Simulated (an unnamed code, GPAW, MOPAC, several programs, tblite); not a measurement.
## Many methods on one cell: SrClI (Janus 1T monolayer)

SrClI as a Janus 1T monolayer, relaxed with r2SCAN in the unnamed code, was computed with several methods. In-plane lattice: a = 4.591 Å, b = 4.591 Å, γ = 120.0°; thickness between the outer nuclei 3.20 Å. Around Sr lie 3 Cl at 2.95 Å and 3 I at 3.27 Å; around Cl lie 3 Sr at 2.95 Å; around I lie 3 Sr at 3.27 Å. Simulation only: spin-unpolarised, and no claim that this is the phase found in nature.

```
Sr Cl I
1.0
     4.59124    0.00000    0.00000
    -2.29562    3.97613    0.00000
     0.00000    0.00000   31.15583
Sr Cl I
1 1 1
Direct
  0.00000 0.00000 0.29554
  0.33333 0.66667 0.33691
  0.66667 0.33333 0.23417
```
The sheet repeats along a and b alone.

Gaps and times are for a single point on this cell. Times are rough, from shared hosts (Arm Neoverse V1), and each method has its own mesh and cell size. PM6 (MOPAC), PM7 (MOPAC), GFN1-xTB (tblite), GFN2-xTB (tblite) treat a cluster of cells at its zone centre, which samples few k points: where these miss a band edge, the gap comes out too large for that reason alone. Gaps from k meshes are read at a limited set of points (mesh, symmetry points, PBE's band edges), so each method's own least gap may be somewhat smaller. xTB and the PM methods were fitted mostly to molecules, and can miss a solid's gap by electronvolts. Minimal bases can be far off for gaps. GLLB-SC's gap includes the derivative discontinuity. d marks a direct gap, i an indirect one (no mark: not told apart).

| method | kind | gap (eV) | atoms computed | processor time |
| --- | --- | --- | --- | --- |
| PM6 (MOPAC) | semi-empirical | 8.92 | 27 | – |
| PM7 (MOPAC) | semi-empirical | 8.22 | 27 | – |
| GFN1-xTB (tblite) | tight binding | 4.35 | 27 | – |
| GFN2-xTB (tblite) | tight binding | 4.48 | 27 | – |
| light PBE (260 eV and a coarse mesh) | light plane-wave | 4.38 d | 3 | 4.2 s |
| PBE/single zeta (GPAW) | small basis | 4.54 d | 3 | – |
| PBE | semilocal | 4.40 d | 3 | 15 s |
| r2SCAN | semilocal | 5.01 i | 3 | 39 s |
| GLLB-SC (GPAW) | model potential | 7.76 | 3 | – |

Against r2SCAN (5.01 eV) and with closed or daggered gaps left aside, the nearest gap at the points sampled is that of PBE/single zeta (GPAW) (-0.47 eV) and the farthest that of PM6 (MOPAC) (+3.91 eV). r2SCAN is only a yardstick of convenience: semilocal gaps usually lie below measured ones, which GLLB-SC and hybrids aim to mend.

No spin-orbit coupling is included; it can move band edges with weight on the heavy atoms by tenths of an eV.
